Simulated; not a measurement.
Level of theory: DFT PBE, scalar-relativistic, plane waves, PAW. All cells share a 420 eV cutoff and Γ-centred k meshes spaced at most about 0.3 Å⁻¹ (about 0.25 or finer for metals, 2π included). No spin polarisation.

Each guess is relaxed in cell and atoms at zero pressure, on a coarse mesh first where it starts far from rest and then on a converged one. The steps can't lower the symmetry of the start, but it can rise. Energies are static (0 K, no zero-point motion).

Two unrelaxed guesses for Zr₄F:

Guess 1.

```xyz
5
Lattice="3.8655 0.0000 0.0000 -1.9327 3.3476 0.0000 0.0000 0.0000 6.6449" Properties=species:S:1:pos:R:3 pbc="T T T"
Zr    0.0000    2.2318    4.9366
Zr    0.0000    2.2318    1.7083
Zr    1.9328    1.1159    1.7083
Zr    1.9328    1.1159    4.9366
F     0.0000    0.0000    3.3225
```

Guess 2.

```xyz
5
Lattice="-2.6669 2.6669 2.6669 2.6669 -2.6669 2.6669 2.6669 2.6669 -2.6669" Properties=species:S:1:pos:R:3 pbc="T T T"
Zr    1.3334    1.3334   -1.3334
Zr   -1.3334    1.3334    1.3334
Zr    1.3334    1.3334    1.3334
Zr    1.3334   -1.3334    1.3334
F     0.0000    0.0000    0.0000
```

**Question.** Which guess leads to the lower structure, and by how much?

**Answer.** Guess 2 ends lower, by 0.54 eV/atom. Guess 1: P6/mmm at 17.2 Å³/atom → P6/mmm at 25.4 Å³/atom; Guess 2: Im-3m at 15.2 Å³/atom → Im-3m at 21.2 Å³/atom. Counting Zr atoms around F (those within 1.25 times the shortest such distance or 1.15 times the sum of covalent radii, 1.27 where that leaves under three; the shortest distance is added where it exceeds 1.18 times the sum of covalent radii), the end of guess 1 has F 12 from 3.3 Å and the end of guess 2 has F 8. End of guess 1. Conventional cell: a = 5.205 Å, c = 5.415 Å. Zr is surrounded by 2 Zr at 2.68–2.74 Å, 3 Zr at 3.01 Å and 3 F at 3.30 Å; F is surrounded by 12 Zr at 3.30 Å (long against the sum of covalent radii). End of guess 2. Conventional cell: a = 5.965 Å. Around Zr lie 2 F at 2.58 Å and 6 Zr at 2.98 Å; F is surrounded by 8 Zr at 2.58 Å.

Ends held by symmetry can be saddle points. Neither end is the lowest form computed: that has space group I4/mmm (No. 139) and lies 116 meV/atom below the better end. Even the lowest of the cells shown lies +0.19 eV/atom against the elements. A magnetic state wasn't ruled out in cells without spin, among them Im-3m, P6/mmm. Some types were kept out of the candidates beforehand, so the set may lack a known form.
